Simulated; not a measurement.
## LaSi, a known structure type with other elements, at an estimated volume

```yaml
crystal:
  lattice:
    - [3.97582, 6.89113, 0.00000]
    - [-7.95756, 0.00000, 0.00000]
    - [0.00000, 0.00000, 7.09404]
  atoms:
    - { symbol: La, position: [0.33330, 0.33298, 0.53134] }
    - { symbol: La, position: [0.00029, 0.33325, 0.03133] }
    - { symbol: La, position: [0.99971, 0.66675, 0.53133] }
    - { symbol: La, position: [0.33288, 0.99967, 0.03133] }
    - { symbol: La, position: [0.66712, 0.00033, 0.53133] }
    - { symbol: La, position: [0.66670, 0.66702, 0.03133] }
    - { symbol: Si, position: [0.99938, 0.66633, 0.92227] }
    - { symbol: Si, position: [0.33303, 0.99944, 0.42225] }
    - { symbol: Si, position: [0.66697, 0.00056, 0.92225] }
    - { symbol: Si, position: [0.66639, 0.66701, 0.42226] }
    - { symbol: Si, position: [0.33361, 0.33299, 0.92226] }
    - { symbol: Si, position: [0.00062, 0.33367, 0.42227] }
```

The numbers come from plane-wave PAW DFT: r2SCAN, no spin polarisation, 500 eV, 5×5×5 Γ-centred k points, fermi-dirac occupations (width 0.1 eV). Nothing was relaxed.

- Stress: The pressure is 8.7 GPa (compression positive), so with the atoms held at these fractions the cell would first expand. The principal stresses 7.2, 9.5, 9.5 GPa differ, so its shape would change too.
- Forces: The largest is on Si8 (and as large on other atoms): 0.44 eV/Å, components (0.00, 0.02, 0.44). It makes 76° with the line to a nearest neighbour, La3 at 2.76 Å.
- Electronic structure: It is a metal, with about 17 states/eV a cell as the mean within 0.25 eV of the Fermi level, mostly Si p (57 %) and La d (31 %).
- Formation energy: 0.29 eV an atom against the elements' usual phases (free molecules for gases, crystals otherwise, with no correction for O₂ or N₂), so at this geometry it isn't bound against them. Relaxing would lower it.

Origin: a known structure type with other elements, at an estimated volume, so it need not be a known compound. Caveats: many states at the Fermi level without spin polarisation, so a magnetic state may lie lower; f levels without a U or exact exchange are poorly placed.

Run time: the run behind this (12 atoms in its input) took 4.4 min of wall time on one thread (processor not recorded). The program was a development build.
